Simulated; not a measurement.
Relaxing silicon (omega (AlB2-type))

Computed with DFT, RPBE, plane waves (420 eV) with PAW, scalar-relativistic. The PAW files were generated under PBE, with cores re-solved for the functional.

k-point mesh 8×8×12, Fermi-Dirac smearing 0.1 eV, no spin polarisation. Cell and atoms relax.

Starting structure:

```cif
data_structure
_symmetry_space_group_name_H-M 'P 1'
_symmetry_Int_Tables_number 1
_cell_length_a 4.3943
_cell_length_b 4.3943
_cell_length_c 2.6937
_cell_angle_alpha 90.000
_cell_angle_beta 90.000
_cell_angle_gamma 120.000
_cell_volume 45.05
loop_
_atom_site_label
_atom_site_type_symbol
_atom_site_fract_x
_atom_site_fract_y
_atom_site_fract_z
_atom_site_occupancy
Si1 Si 0.00000 0.00000 0.00000 1
Si2 Si 0.33333 0.66667 0.50000 1
Si3 Si 0.66667 0.33333 0.50000 1
```

What cell does the relaxation end in?

P6/mmm with a = 4.494 Å, c = 2.573 Å (c/a = 0.572); 15.00 Å³ per atom against 15.02 at the start (-0.1 %).

How much energy does the relaxation gain?

17.0 meV per atom.

Cost: the RPBE relaxation behind this (3 atoms in its input) took 10 s on 2 threads of Intel Xeon Platinum 8488C (Sapphire Rapids). The host was shared with other jobs. The program was a development build.
